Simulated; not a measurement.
## Screened interactions on the Yb 4f shell in RbYbO2 (constrained RPA)

Space group R-3m:H (No. 166). a = 3.418 Å, b = 3.418 Å, c = 19.153 Å, α = 90.00°, β = 90.00°, γ = 120.00°
```tsv
atom	site	symmetry	x	y	z
Rb	3b	-3m	0.6667	0.3333	0.8333
Yb	3a	-3m	0.0000	0.0000	0.0000
O	6c	3m	0.3333	0.6667	0.9409
```

Static constrained RPA on plane waves and PAW, scalar-relativistic, on a state without spin or U. Transitions among the bands of the window are left out of the screening, since a model of those bands treats them itself; v1 is the nominal top filled band and c1 the next. U, U′ and J are Kanamori averages: repulsion in one orbital, between two orbitals, and their exchange. F0 and J̄ are the shell's Slater averages, which DFT+U uses. Model «f» holds the Yb 4f shell alone, «f and p» the ligands' p shells too.

Problem. What interactions result on the Yb 4f shell?

Solution. 
```json
{"functional": "PBE", "cutoff (eV)": "420", "model": "f", "window": "v7 to v1", "screening to": "100 eV", "empty bands": "117", "k and q mesh": "4×4×4", "U (eV)": "8.11", "U′ (eV)": "6.56", "J (eV)": "0.72", "F0 (eV)": "6.78", "J̄ (eV)": "0.95", "bare U (eV)": "32.02", "bare J (eV)": "0.87"}
{"functional": "PBE", "cutoff (eV)": "420", "model": "f and p", "window": "v13 to v1", "screening to": "100 eV", "empty bands": "117", "k and q mesh": "4×4×4", "U (eV)": "11.81", "U′ (eV)": "10.05", "J (eV)": "0.82", "F0 (eV)": "–", "J̄ (eV)": "–", "bare U (eV)": "35.79", "bare J (eV)": "0.98"}
{"functional": "PBEsol", "cutoff (eV)": "420", "model": "f", "window": "v7 to v1", "screening to": "100 eV", "empty bands": "117", "k and q mesh": "4×4×4", "U (eV)": "8.07", "U′ (eV)": "6.52", "J (eV)": "0.72", "F0 (eV)": "6.74", "J̄ (eV)": "0.95", "bare U (eV)": "32.03", "bare J (eV)": "0.87"}
{"functional": "PBEsol", "cutoff (eV)": "420", "model": "f and p", "window": "v13 to v1", "screening to": "100 eV", "empty bands": "117", "k and q mesh": "4×4×4", "U (eV)": "11.65", "U′ (eV)": "9.89", "J (eV)": "0.82", "F0 (eV)": "–", "J̄ (eV)": "–", "bare U (eV)": "35.78", "bare J (eV)": "0.98"}
```

Screening cuts U from 32.0 to 8.1 eV, but J only from 0.87 to 0.72 eV (PBE, f model): exchange comes from the aspherical part of the shell's charge, which the surroundings hardly screen. With PBE the f and p model gives 3.7 eV more than the f model: transitions between the ligands' p bands and the f bands then belong to the model and no longer screen, and the orbitals come out more compact, with a bare U 3.8 eV higher. A U from one model can't be used in the other. Going from PBE to PBEsol changes U by -0.04 eV in the f model and -0.16 eV in the f and p model.

Caveats: coarse k-point mesh; it rests on a state without spin or U, which isn't the ground state of the open shell; no bound on the sum over bands; the cell was built on a prototype listed for this compound, which may not be its ambient form.

The interactions describe a compact, nearly atomic 4f shell: U − U′ stays close to twice J in both models, as for a nearly spherical shell, so the crystal field distorts the interaction little. The larger U of the f and p model isn't only a matter of orbital size, because a larger fraction of the bare repulsion also survives screening. For DFT+U on the f shell, the consistent PBE pair is F0 = 6.78 eV with J̄ = 0.95 eV; the Kanamori U of 8.11 eV describes repulsion within one orbital and would overstate the shell average.

Trivalent Yb has a single 4f hole. Correlation should move the empty f state away from the filled oxygen p bands, which would weaken p–f screening, so the f-model U is probably somewhat low for the real insulator. With one hole, J matters mainly for charge excitations that create a second, while spin-orbit coupling and the crystal field shape the local ground state. The interactions alone fix neither the gap nor the magnetic exchange, which also depend on hopping and the charge-transfer energy.

Wall times with 4 atoms in the input: PBE single point (2 runs), 25 to 34 s each; PBEsol single point (2 runs), 25 to 35 s each. They ran on 4 threads of AMD EPYC 9R14 (Zen 4). Launch command: `dft run input.yaml --threads 4 --pin off --max-ram 6144MiB --backend cpu --events-out ev --progress --plain --runs-dir out`. Each time covers all that its run computed. The hosts were shared with other jobs. The program was a development build.
